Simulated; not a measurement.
**Equation of state of aluminium, omega (AlB2-type)**

Method: DFT, LDA (PW92), plane waves (420 eV) with PAW, scalar-relativistic. The PAW files were generated under PBE, with cores re-solved for the functional.

The cell is scaled uniformly from the relaxed one, with fractional coordinates and shape fixed. Energies are extrapolated to zero smearing, pressures are those at the given smearing. Magnetic state: spin not included.

```
V (Å³/atom)  E − E₀ (meV/atom)  P (GPa)
     14.503               65.6    12.25
     15.162               26.3     7.21
     15.821                5.7     3.16
     16.480                0.0    -0.09
     17.140                6.3    -2.70
     17.799               22.2    -4.79
     18.458               45.7    -6.46
```

(1) Fit a third-order Birch-Murnaghan equation.

## Answers

(1) V₀ = 16.44 Å³/atom, B₀ = 73 GPa, B₀′ = 4.5.

Run times: 7 timed runs behind this (inputs of 3 atoms) needed 0.95 to 1.4 s of wall time each (median 1.1 s), on 2 threads (processor not recorded). The program was a development build.
